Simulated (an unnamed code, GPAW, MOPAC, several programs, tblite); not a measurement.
# Many methods on one cell: PAs (puckered monolayer)

A free-standing puckered monolayer of PAs, relaxed with r2SCAN in the unnamed code, was computed with several methods. In-plane lattice: a = 4.702 Å, b = 3.472 Å, γ = 90.0°; thickness between the outer nuclei 2.34 Å. Around P lie 1 P at 2.22 Å and 2 As at 2.35 Å; around As lie 2 P at 2.35 Å and 1 As at 2.50 Å. No spin polarisation. The prototype was imposed, so other structures may be more stable.

```
P As
1.0
     4.70226    0.00000    0.00000
     0.00000    3.47161    0.00000
     0.00000    0.00000   28.04329
P As
2 2
Direct
  0.06979 0.00000 0.37648
  0.93021 0.00000 0.30104
  0.40500 0.50000 0.38045
  0.59500 0.50000 0.29707
```
Periodic in the plane only; c spans the vacuum.

Gaps and times are for a single point on this cell. Times are rough, from shared hosts (Arm Neoverse V1), and each method has its own mesh and cell size. PM6 (MOPAC): levels, charges or heat of formation failed a check of plausibility, so no values are given. PM6 (MOPAC), PM7 (MOPAC), GFN1-xTB (tblite), GFN2-xTB (tblite) treat a cluster of cells at its zone centre, which samples few k points: where these miss a band edge, the gap comes out too large for that reason alone. Gaps from k meshes are read at a limited set of points (mesh, symmetry points, PBE's band edges), so each method's own least gap may be somewhat smaller. xTB and the PM methods were fitted mostly to molecules, and can miss a solid's gap by electronvolts. Minimal bases can be far off for gaps. GLLB-SC's gap includes the derivative discontinuity. d marks a direct gap, i an indirect one (no mark: not told apart), a dash a value that wasn't computed or didn't pass its checks.

```tsv
method	kind	gap (eV)	atoms computed	processor time
GFN1-xTB (tblite)	tight binding	1.89	24	–
GFN2-xTB (tblite)	tight binding	1.81	24	–
PM6 (MOPAC)	semi-empirical	–	24	–
PM7 (MOPAC)	semi-empirical	1.85	24	–
light PBE (260 eV and a coarse mesh)	light plane-wave	0.96 d	4	3.8 s
PBE/single zeta (GPAW)	small basis	1.09 d	4	–
PBE	semilocal	0.96 d	4	18 s
r2SCAN	semilocal	1.15 d	4	55 s
GLLB-SC (GPAW)	model potential	1.82	4	–
```

Against r2SCAN (1.15 eV) and with closed or daggered gaps left aside, the nearest gap at the points sampled is that of PBE/single zeta (GPAW) (-0.06 eV) and the farthest that of GFN1-xTB (tblite) (+0.74 eV). r2SCAN is only a yardstick of convenience: semilocal gaps usually lie below measured ones, which GLLB-SC and hybrids aim to mend.

Spin-orbit coupling is left out.
